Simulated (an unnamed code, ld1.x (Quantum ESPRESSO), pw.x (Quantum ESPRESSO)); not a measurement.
From atom to crystal: TM potential for Sn (Z = 50)

tin, norm-conserving Troullier–Martins (Kleinman–Bylander form), made with ld1.x (Quantum ESPRESSO) 7.5 (PBE, scalar-relativistic). Core [Kr], reference 4d10 5s2 5p2. Waves: 5p (bound): rc 2.25 bohr; 4d (bound): rc 1.60 bohr; 4f channel at 0.05 Ry: rc 1.85 bohr; 5s (bound): rc 1.55 bohr. Local part: the s channel. Core correction: none.

Atomic tests: cutoffs needed: 90 Ry and 140 Ry (the cutoffs (Ry, on a coarse ladder) from which the occupation-weighted sum of valence levels, in a spherical-Bessel basis at the reference potential, stays within 10 and 1 mRy of its value at 400 Ry); ghost test: no extra level below or beside the all-electron valence levels (p, d, f, s tested) (spherical-Bessel basis up to 400 Ry, 20 bohr box); largest excitation error: -226 meV (all-electron minus pseudo) for 4d9 5s2 5p3, out of 7 test configurations.

Crystal test: diamond Sn in pw.x 7.5, no spin, 8³ k-points, Fermi–Dirac smearing 0.01 Ry, cutoffs 170/680 Ry. The reference is all-electron LAPW (unnamed code) with the same functional, mesh and smearing; V0 and B0 come from Birch–Murnaghan fits to the pressures at five volumes. Errors are pseudo minus all-electron; Δ is the rms difference of the E(V) curves that follow from these fits, minima aligned, over ±6 % about the mean V0. Mesh and smearing are coarse, so the numbers serve the comparison and aren't converged zero-temperature values; the lattice is a test structure that the element need not adopt.

All-electron: a0 = 6.661 Å (V0 = 36.95 Å³/atom), B0 = 35.1 GPa.

Problem. How far does the potential miss the all-electron equation of state?

Solution. mean pressure error (GPa): +0.33; a0 (Å): 6.681; a0 error (%): +0.30; B0 error (%): -1.0; Δ (meV/atom): 2.6.

```csv
V (Å³/atom),P all-electron (GPa),P pseudo (GPa)
34.936,2.25,2.65
35.856,1.13,1.49
36.775,0.16,0.49
37.694,-0.67,-0.37
38.614,-1.39,-1.12
```

Problem. At the middle volume, how do free energy and pressure move when the wave cutoff is lowered (ecutrho kept at four times it)?

Solution.

```
cutoff (Ry)  shift of F (meV/atom)  shift of P (GPa)
         76                 +212.4             -8.01
        102                  +38.2             -0.16
        136                   +9.7             -0.23
```

The run at the middle volume (29 k-points, 8 iterations) took about 2.9 min on one core of a shared host (Neoverse-V2, 96 threads, 742 GiB, load 44).
